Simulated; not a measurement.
**Zincblende alloy of GaSb and InAs (12 of 32 Ga sites, 12 of 32 Sb sites exchanged), 64 atoms**

These are results of DFT, PBEsol, PAW, plane waves, not measurements.

Command:

```sh
dft run in.yaml --threads 8 --pin off --max-ram 118750MiB --runs-dir r --events-out ev --progress --plain --backend cuda --devices 0, --max-vram 170GiB
```

The input less its lattice and atoms:

```yaml
crystal:
  symmetry: { detect: false }
kpoints:
  mp_grid: { grid: [1, 1, 1], shift: [0.25, 0.25, 0.25] }
hamiltonian:
  xc: pbesol
scf:
  occupations: { method: fermi_dirac, width: 0.01 }
relax:
  f_tol: 0.03
  max_steps: 80
  escape_saddle: false
  adjacent_minimum: "off"
  cell: { fix: [shape] }
output:
  forces: true
  eigenvalues: true
  populations: true
```

Start:

```
In Ga As Sb
1.0
    12.20698    0.00000    0.00000
     0.00000   12.20698    0.00000
     0.00000    0.00000   12.20698
In Ga As Sb
12 20 12 20
Direct
  0.00038 0.00379 0.00201
  0.00348 0.49869 0.99820
  0.49786 0.99826 0.49843
  0.50364 0.50031 0.50292
  0.25238 0.24950 0.50109
  0.25079 0.74732 0.50025
  0.25046 0.00227 0.24894
  0.24702 0.50057 0.74897
  0.74966 0.49791 0.25193
  0.99794 0.25033 0.24751
  0.99814 0.24810 0.75310
  0.50139 0.75036 0.74893
  0.99973 0.00153 0.49804
  0.00062 0.49824 0.50214
  0.50380 0.99912 0.99897
  0.50242 0.49767 0.99908
  0.24891 0.24801 0.99963
  0.24805 0.74960 0.99874
  0.75240 0.25107 0.99834
  0.74906 0.24935 0.49819
  0.75326 0.75136 0.00024
  0.74917 0.74971 0.49866
  0.24904 0.99946 0.75050
  0.24886 0.50127 0.25121
  0.74919 0.00132 0.25351
  0.75141 0.99953 0.75056
  0.74965 0.50029 0.75091
  0.00060 0.74915 0.25178
  0.00328 0.75280 0.74607
  0.49824 0.25082 0.24867
  0.50195 0.24933 0.75026
  0.50016 0.75050 0.24953
  0.12300 0.12644 0.12565
  0.12489 0.62563 0.62509
  0.62898 0.62679 0.12662
  0.37671 0.87648 0.12800
  0.87381 0.37291 0.12460
  0.87359 0.87731 0.12463
  0.37689 0.12329 0.37548
  0.12599 0.37592 0.37845
  0.12733 0.37634 0.87386
  0.12635 0.87549 0.37399
  0.62613 0.37482 0.37179
  0.62715 0.87505 0.37613
  0.12424 0.12432 0.62763
  0.12188 0.62203 0.12586
  0.62550 0.12311 0.12284
  0.62575 0.12492 0.62667
  0.62489 0.62519 0.62485
  0.37529 0.37492 0.12714
  0.37520 0.37452 0.62511
  0.37444 0.87394 0.62467
  0.87562 0.37570 0.62881
  0.87584 0.87663 0.62487
  0.37492 0.12487 0.87783
  0.37504 0.62489 0.37585
  0.37505 0.62582 0.87464
  0.87371 0.12578 0.37605
  0.87509 0.12437 0.87497
  0.87492 0.62495 0.37704
  0.87510 0.62491 0.87460
  0.12202 0.87357 0.87351
  0.62429 0.37383 0.87678
  0.62268 0.87595 0.87238
```

Steps:

```tsv
step	energy less the first (eV)	largest force component (eV/Å)	pressure (GPa)
start	0.000	1.792	0.81
1	-3.581	0.535	-0.80
2	-3.980	0.212	0.32
3	-4.026	0.060	0.00
4	-4.031	0.022	-0.01
5	-4.030	0.022	-0.01
```

A structure on the way, about -3.98 eV from the start:

```xyz
64
Lattice="12.1719 0.0000 0.0000 0.0000 12.1719 0.0000 0.0000 0.0000 12.1719" Properties=species:S:1:pos:R:3 pbc="T T T"
In   12.1486   12.1324    0.1669
In    0.0027    6.0089    0.0368
In    6.1622    0.0135    5.8932
In    6.1938    6.0071    5.9690
In    3.0651    3.0498    5.9265
In    2.8570    9.1122    6.0191
In    3.0814    0.0155    3.0101
In    2.9031    6.0913    9.2152
In    9.0807    6.0421    3.0020
In    0.0333    3.1152    3.0040
In    0.0322    3.0773    9.1819
In    6.1118    9.1313    9.1789
Ga    0.0085   12.0865    5.9869
Ga    0.0874    6.1392    6.0664
Ga    6.0292   12.1404    0.1051
Ga    6.1506    6.1414    0.1520
Ga    3.0276    3.0398    0.0392
Ga    3.1381    9.1973    0.1434
Ga    9.0944    3.0586    0.0986
Ga    9.0935    3.0635    5.9996
Ga    9.1385    9.1353    0.1616
Ga    9.1159    9.2165    5.9528
Ga    3.0418    0.0074    9.1575
Ga    2.9800    6.0674    3.0840
Ga    9.1144   12.0295    3.0298
Ga    9.1608   12.1563    9.1370
Ga    9.1499    6.1090    9.1252
Ga   12.1273    9.2658    3.0564
Ga    0.0006    9.0499    9.0399
Ga    6.1095    3.0184    3.0804
Ga    6.1046    3.0146    9.2377
Ga    6.1566    9.1790    2.9048
As    1.6119    1.6176    1.4755
As    1.3745    7.5612    7.6010
As    7.5791    7.6740    1.4999
As    4.6521   10.6268    1.5065
As   10.5605    4.4845    1.4574
As   10.5678   10.5659    1.6514
As    4.6647    1.5984    4.4085
As    1.5160    4.7298    4.5555
As    1.5808    4.4488   10.7974
As    1.3727   10.6956    4.4719
As    7.6183    4.3691    4.4799
As    7.6636   10.5511    4.3967
Sb    1.5122    1.3926    7.5362
Sb    1.5470    7.7225    1.6376
Sb    7.5934    1.4715    1.5917
Sb    7.6712    1.5815    7.6574
Sb    7.7470    7.6483    7.5391
Sb    4.5630    4.5530    1.5902
Sb    4.6139    4.5205    7.6866
Sb    4.5042   10.7145    7.5823
Sb   10.6335    4.6381    7.4964
Sb   10.6571   10.6413    7.5558
Sb    4.5443    1.4983   10.7279
Sb    4.5891    7.6403    4.3900
Sb    4.5626    7.5935   10.8521
Sb   10.5955    1.4320    4.5540
Sb   10.5341    1.5241   10.7283
Sb   10.7298    7.6809    4.5747
Sb   10.6028    7.6708   10.6492
Sb    1.5745   10.5535   10.6411
Sb    7.6151    4.6105   10.7234
Sb    7.6894   10.7288   10.8031
```

End:

```
In Ga As Sb
1.0
    12.19602    0.00000    0.00000
     0.00000   12.19602    0.00000
     0.00000    0.00000   12.19602
In Ga As Sb
12 20 12 20
Direct
  0.99876 0.99602 0.01321
  0.00027 0.49258 0.00369
  0.50630 0.00099 0.48475
  0.50891 0.49247 0.49070
  0.25122 0.25121 0.48706
  0.23303 0.74890 0.49601
  0.25325 0.00079 0.24744
  0.23882 0.50114 0.75663
  0.74472 0.49557 0.24529
  0.00351 0.25658 0.24796
  0.00383 0.25297 0.75291
  0.50284 0.75170 0.75398
  0.00025 0.99221 0.49229
  0.00746 0.50431 0.49745
  0.49482 0.99685 0.00843
  0.50574 0.50469 0.01222
  0.24653 0.24906 0.00262
  0.25930 0.75701 0.01107
  0.74728 0.25237 0.00741
  0.74664 0.25198 0.49318
  0.75137 0.75019 0.01304
  0.74762 0.75714 0.48959
  0.24934 0.00066 0.75107
  0.24502 0.49983 0.25364
  0.74874 0.98510 0.24879
  0.75376 0.00044 0.75143
  0.75241 0.50215 0.74769
  0.99678 0.76200 0.25036
  0.00047 0.74311 0.74382
  0.50071 0.24690 0.25484
  0.50171 0.24801 0.75971
  0.50616 0.75391 0.23872
  0.13115 0.13138 0.12284
  0.11276 0.62099 0.62493
  0.62321 0.63090 0.12310
  0.38265 0.87327 0.12487
  0.86798 0.36831 0.12060
  0.86939 0.86800 0.13366
  0.38094 0.12935 0.36491
  0.12509 0.38887 0.37439
  0.12916 0.36697 0.88546
  0.11371 0.87883 0.36784
  0.62590 0.35976 0.36840
  0.62804 0.86643 0.36239
  0.12418 0.11416 0.61812
  0.12749 0.63517 0.13303
  0.62445 0.12054 0.13039
  0.63009 0.13033 0.62963
  0.63550 0.62794 0.61928
  0.37439 0.37429 0.13062
  0.37900 0.37092 0.63196
  0.36990 0.87998 0.62262
  0.87383 0.38087 0.61495
  0.87523 0.87371 0.62196
  0.37237 0.12221 0.88037
  0.37730 0.62846 0.36276
  0.37574 0.62453 0.89088
  0.86985 0.11713 0.37427
  0.86710 0.12646 0.88168
  0.88048 0.63100 0.37518
  0.87116 0.62894 0.87492
  0.13003 0.86721 0.87330
  0.62682 0.38028 0.87982
  0.63276 0.88218 0.88757
```

The calculation finished and met its thresholds.

Time: 8.9 s of wall time on one NVIDIA GB200 with 8 processor threads, on a host shared with other runs; peak host memory 2.3 GiB.

Q: How much energy did the relaxation gain, and which atom moved most?

A: 4.03 eV in 5 steps, from a start with small random displacements; atom 64 (Sb) moved 0.23 Å, the median atom 0.13 Å (drift of the whole cell removed).
